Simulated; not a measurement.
The calculation used an electronic-structure code, DFT PBE, scalar-relativistic, plane waves, PAW. All cells share a 420 eV cutoff and Γ-centred k meshes spaced about 0.3 Å⁻¹ or finer (0.25 for metals, 2π included). No spin polarisation.

Temperature and zero-point effects are left out.

Compare these two cells of TiB₂, each relaxed at this level.

1.

Space group R-3m:H (No. 166). a = 2.998 Å, b = 2.998 Å, c = 11.669 Å, α = 90.00°, β = 90.00°, γ = 120.00°
```json
{"atom": "Ti", "site": "3a", "symmetry": "-3m", "x": "0.0000", "y": "0.0000", "z": "0.0000"}
{"atom": "B", "site": "6c", "symmetry": "3m", "x": "0.3333", "y": "0.6667", "z": "0.8581"}
```

2.

Space group P4/nmm:1 (No. 129). a = 3.105 Å, b = 3.105 Å, c = 5.403 Å, α = 90.00°, β = 90.00°, γ = 90.00°
```json
{"atom": "Ti", "site": "2c", "symmetry": "4mm", "x": "0.0000", "y": "0.5000", "z": "0.6629"}
{"atom": "B", "site": "2a", "symmetry": "-4m2", "x": "0.0000", "y": "0.0000", "z": "0.0000"}
{"atom": "B", "site": "2c", "symmetry": "4mm", "x": "0.0000", "y": "0.5000", "z": "0.1955"}
```

Question: Which is lower in energy, and by how much?

Answer: Cell 2 is lower, by 105 meV/atom. Cell 1 has space group R-3m (No. 166), 10.1 Å³/atom and no gap on its mesh; cell 2 has the Cu2Sb type, space group P4/nmm (No. 129), 8.7 Å³/atom and no gap. Counting B atoms around Ti (those within 1.25 times the shortest such distance or 1.15 times the sum of covalent radii; a plus sign parts nearer from farther groups), cell 1 has Ti 8 and cell 2 has Ti 9+1. Cell 1 and cell 2 both hold B–B nets. The denser one is the lower, and pressure would at first widen the difference. Both come from trial cells of a structure search, whose lowest cell (AlB2 type, P6/mmm, 8.6 Å³/atom) lies 0.68 eV/atom below the lower of the two. The part of the Crystallography Open Database at hand lists TiB2 in space group No. 191, which no cell shown has.

Trial moments fell under 0.15 μB along the way in R-3m and P4/nmm; another start might hold them. Cells relaxed within their symmetry can be saddle points. Some types were kept out of the candidates beforehand, so the set may lack a known form.

Wall times with 3 to 6 atoms in the input, where recorded: PBE single point (2 runs), 4.3 to 10 s each; PBE cell relaxation (3 runs), 13 to 34 s each. They ran on one thread of Arm Neoverse V1. Launch command: `dft run input.yaml --threads 1 --pin off --max-ram 2560MiB --backend cpu --events-out ev --progress --plain --runs-dir out`. The times give a sense of scale, and aren't a controlled comparison. The hosts were shared, and the program was a development build.
